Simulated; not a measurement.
Molecular dynamics on a 2×2×2 supercell (16 atoms) of LaAs (zincblende), relaxed with r2SCAN. Forces come from PBEsol: a Langevin thermostat at fixed volume, 100 K, steps of 3 fs. Classical nuclei, no spin polarisation; a few dozen steps show the first response, not equilibrium. The structure comes from a prototype and may be hypothetical.

```yaml
crystal:
  lattice:
    - [0.0, 6.8002631206, 6.8002631206]
    - [6.8002631206, 0.0, 6.8002631206]
    - [6.8002631206, 6.8002631206, 0.0]
  atoms:
    - { symbol: La, position: [0.0, 0.0, 0.0] }
    - { symbol: As, position: [0.125, 0.125, 0.125] }
    - { symbol: La, position: [0.0, 0.0, 0.5] }
    - { symbol: As, position: [0.125, 0.125, 0.625] }
    - { symbol: La, position: [0.0, 0.5, 0.0] }
    - { symbol: As, position: [0.125, 0.625, 0.125] }
    - { symbol: La, position: [0.0, 0.5, 0.5] }
    - { symbol: As, position: [0.125, 0.625, 0.625] }
    - { symbol: La, position: [0.5, 0.0, 0.0] }
    - { symbol: As, position: [0.625, 0.125, 0.125] }
    - { symbol: La, position: [0.5, 0.0, 0.5] }
    - { symbol: As, position: [0.625, 0.125, 0.625] }
    - { symbol: La, position: [0.5, 0.5, 0.0] }
    - { symbol: As, position: [0.625, 0.625, 0.125] }
    - { symbol: La, position: [0.5, 0.5, 0.5] }
    - { symbol: As, position: [0.625, 0.625, 0.625] }
kpoints:
  mp_grid: { grid: [2, 2, 2] }
hamiltonian:
  xc: pbesol
scf:
  occupations: { method: fermi_dirac, width: 0.02 }
md:
  ensemble: nvt_langevin
  temperature: 100
  timestep: 3.0
  n_steps: 20
  initial_velocities: maxwell_boltzmann
  seed: 7890
```

Run as `dft run input.yaml --threads 4 --pin off --max-ram 3686MiB --backend cpu --events-out ev --progress --plain --runs-dir out`. Wall time 5.5 min on 4 threads of Arm Neoverse N1, on a shared host, load about 0.7 per core; peak host memory 2.5 GiB.

Task: How do temperature and energy develop?

Result: The temperature starts at 94 K, is lowest at step 15 (54 K, 45 fs) and ends at 68 K. The thermostat hasn't had time to restore it. The atoms start on their lattice sites with kinetic energy alone, so much of it first passes into potential energy. By the last step the atoms have moved 0.06 Å in the root mean square, the drift of the whole cell taken out, 0.11 Å at most.
```
step  t (fs)  T (K)  free energy F from step 0 (meV/atom)  kinetic energy (meV/atom)  largest force (eV/Å)
   0       0     94                                   0.0                       12.1                  0.00
   1       3     97                                   0.0                       12.5                  0.05
   2       6     92                                   0.2                       11.9                  0.10
   3       9     89                                   0.4                       11.5                  0.15
   4      12     86                                   0.7                       11.1                  0.21
   5      15     91                                   1.1                       11.7                  0.27
   6      18     86                                   1.6                       11.1                  0.32
   7      21     85                                   2.1                       11.0                  0.38
   8      24     79                                   2.7                       10.2                  0.44
   9      27     70                                   3.3                        9.1                  0.49
  10      30     76                                   3.9                        9.8                  0.54
  11      33     60                                   4.4                        7.8                  0.58
  12      36     66                                   4.9                        8.5                  0.62
  13      39     59                                   5.3                        7.6                  0.64
  14      42     61                                   5.7                        7.9                  0.65
  15      45     54                                   5.9                        7.0                  0.63
  16      48     54                                   6.0                        7.0                  0.61
  17      51     58                                   6.0                        7.5                  0.57
  18      54     64                                   6.0                        8.3                  0.53
  19      57     67                                   6.0                        8.6                  0.49
  20      60     68                                   5.9                        8.7                  0.48
```

Positions (Å) and forces (eV/Å) at step 20:
```
La  -0.038  -0.022  -0.042    -0.034  -0.174   0.166
As   1.656   1.681   1.628    -0.021  -0.294   0.334
La   3.366   3.377   0.043     0.078  -0.019  -0.272
As   4.988   5.089   1.715     0.380   0.130   0.036
La   3.391  -0.051   3.429    -0.092   0.153  -0.444
As   5.075   1.670   5.059    -0.047  -0.007   0.202
La   6.727   3.391   3.426     0.237   0.039  -0.389
As   8.537   5.027   5.050    -0.277   0.092   0.179
La   0.027   3.402   3.381     0.017  -0.022   0.063
As   1.722   5.104   5.089     0.068  -0.010   0.061
La   3.404   6.837   3.401    -0.139   0.181   0.071
As   5.123   8.555   5.125    -0.021  -0.116  -0.111
La   3.457   3.411   6.810    -0.201   0.042  -0.076
As   5.142   5.116   8.504    -0.002   0.072  -0.030
La   6.827   6.815   6.758     0.012  -0.143  -0.025
As   8.479   8.529   8.438     0.044   0.074   0.236
```
